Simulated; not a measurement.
## A decomposition energy, worked out: In3GaAs4

The calculation used an electronic-structure code, DFT PBE, scalar-relativistic, plane waves, PAW. Settings: cutoff 420 eV, Γ-centred meshes spaced at most about 0.3 Å⁻¹, and about 0.25 Å⁻¹ or finer for metals (2π included), Gaussian smearing. No spin polarisation.

The zero of energy is the elements' standard structures at the same level; no fitted shifts are applied.

All energies are static (0 K, no zero-point motion). For metals, differences of a few meV/atom aren't resolved. The reference form of As is held partly by dispersion forces, which this level lacks.

A trial structure of In3GaAs4 (reached from: In and Ga ordered on zinc blende sites; relaxed: space group P-4m2 (No. 115), a = 4.290 Å, c = 12.202 Å) has a formation energy of -0.256 eV/atom. At its composition the lowest mixture among the elements and 9 reference phases computed alike (others may be missing) consists of these:

```
       phase  source  ΔE_f (eV/atom)
GaAs (F-43m)     COD          -0.352
InAs (F-43m)     COD          -0.244
```

Q: Write the balanced decomposition and find its energy per atom, per formula unit and per mole of formula units.

A: Balancing In, Ga and As gives In3GaAs4 → GaAs + 3 InAs. The left side holds 8 atoms, and the products take 2/8 (GaAs) and 6/8 (InAs) of them. The mixture therefore lies at 2/8 × (-0.352) + 6/8 × (-0.244) = -0.271 eV/atom. The reaction energy is -0.271 − (-0.256) = -0.015 eV/atom. Times 8 atoms that is -0.120 eV per In3GaAs4, and times 96.485 it is -12 kJ per mole of In3GaAs4. Decomposition is downhill, so the trial structure is unstable against this mixture. A margin this small is within the errors of the functional.
